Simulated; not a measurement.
The calculation used DFT PBE, scalar-relativistic, plane waves, PAW. All cells share a 420 eV cutoff and Γ-centred k meshes spaced at most about 0.3 Å⁻¹ (about 0.25 or finer for metals, 2π included). No spin polarisation.

Each guess is relaxed in cell and atoms at zero pressure, on a coarse mesh first where it starts far from rest and then on a converged one. The steps can't lower the symmetry of the start, but it can rise. Energies are static (0 K, no zero-point motion).

Two unrelaxed guesses for ZnTe₂O₃:

A.

```
CELL_PARAMETERS angstrom
4.92630 0.00000 0.00000
0.00000 4.92630 0.00000
0.00000 0.00000 5.53844
ATOMIC_POSITIONS crystal
Zn 0.50000 0.50000 0.50000
Te 0.00000 0.00000 0.00000
Te 0.50000 0.50000 0.00000
O 0.00000 0.50000 0.00000
O 0.50000 0.00000 0.00000
O 0.00000 0.00000 0.50000
```

B.

```
CELL_PARAMETERS angstrom
-2.78655 2.78655 4.15958
2.78655 -2.78655 4.15958
2.78655 2.78655 -4.15958
ATOMIC_POSITIONS crystal
Zn 0.00000 0.00000 0.00000
Te 0.67216 0.67216 0.00000
Te 0.32784 0.32784 0.00000
O 0.75000 0.25000 0.50000
O 0.25000 0.75000 0.50000
O 0.50000 0.50000 0.00000
```

**Question.** Do they relax into the same structure? If not, which is lower?

**Answer.** No. B ends lower, by 145 meV/atom. A: P4/mmm at 22.4 Å³/atom → P4/mmm at 18.0 Å³/atom; B: I4/mmm at 21.5 Å³/atom → I4/mmm at 18.2 Å³/atom. The shortest distance is 2.37 Å (Te–O) in the end of A and 2.11 Å (Te–O) in the end of B. End of A. Conventional cell: a = 4.731 Å, c = 4.813 Å. Zn is surrounded by 2 Te at 2.41 Å; Te on its first site has 6 O at 2.37–2.41 Å; O on a site of symmetry mmm has 4 Te at 2.37 Å; 2 more sites not described. End of B. Conventional cell: a = 4.741 Å, c = 9.695 Å. Around Zn lie 2 Te at 2.74 Å; around Te lie 1 O at 2.11 Å, 4 O at 2.39 Å and 1 Zn at 2.74 Å; O on a site of symmetry -4m2 has 4 Te at 2.39 Å; 1 more site not described.

Ends held by symmetry can be saddle points. Neither end is the lowest form computed: that has space group R-3m (No. 166) and lies 138 meV/atom below the better end. Spin–orbit coupling, which can matter for Te, is left out. Some types were kept out of the candidates beforehand, so the set may lack a known form.
